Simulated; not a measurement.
Kick test of a cell of BaMgF4

The structure comes from a generated guess, relaxed at this level; another structure or a mixture of phases may lie lower.

Level of theory: DFT PBE, scalar-relativistic, plane waves, PAW. Plane waves to 420 eV, a k mesh through Γ of 4×4×6 on the computed 6-atom cell and Gaussian smearing (0.02 eV); no spin polarisation.

The cell below (6 atoms, space group Cmmm (No. 65)) is relaxed within its symmetry.

```yaml
crystal:
  lattice:
    - [3.78569, -3.87535, 0.00000]
    - [3.78569, 3.87535, 0.00000]
    - [0.00000, 0.00000, 3.55202]
  atoms:
    - { symbol: Ba, position: [0.00000, 0.00000, 0.00000] }
    - { symbol: Mg, position: [0.50000, 0.50000, 0.50000] }
    - { symbol: F, position: [0.24259, 0.24259, 0.50000] }
    - { symbol: F, position: [0.75741, 0.75741, 0.50000] }
    - { symbol: F, position: [0.66560, 0.33440, 0.00000] }
    - { symbol: F, position: [0.33440, 0.66560, 0.00000] }
```

For the test a repeat of it with 12 atoms (edges 3.55, 5.42, 10.84 Å) was strained at random (σ = 1.5 % a component), the atoms were moved at random (σ = 0.15 Å), and all was relaxed again on a coarse 4×4×2 mesh (in the run’s order of axes) with 0.10 eV smearing, with no symmetry imposed.

Task: Does it come back?

Result: It returns, within 1 meV/atom of the unmoved cell on that mesh and with the same symmetry when read at 0.1 Å (P1 at 0.01 Å, so small strains and shifts remain). No instability shows in this cell; modes of other wave vectors, which need another repeat, aren't tested.

Wall-clock times, where recorded: PBE single point (12 atoms), 12 s; PBE cell relaxation (2 runs, 6 to 12 atoms), 35 s to 1.9 min each. They ran on one thread of Intel Xeon 6975P-C (Granite Rapids). Launch command: `dft run input.yaml --threads 1 --pin off --max-ram 2560MiB --backend cpu --events-out ev --progress --plain --runs-dir out`. Each time covers all that its run computed. The hosts were shared, so the times are rough. The program was a development build.
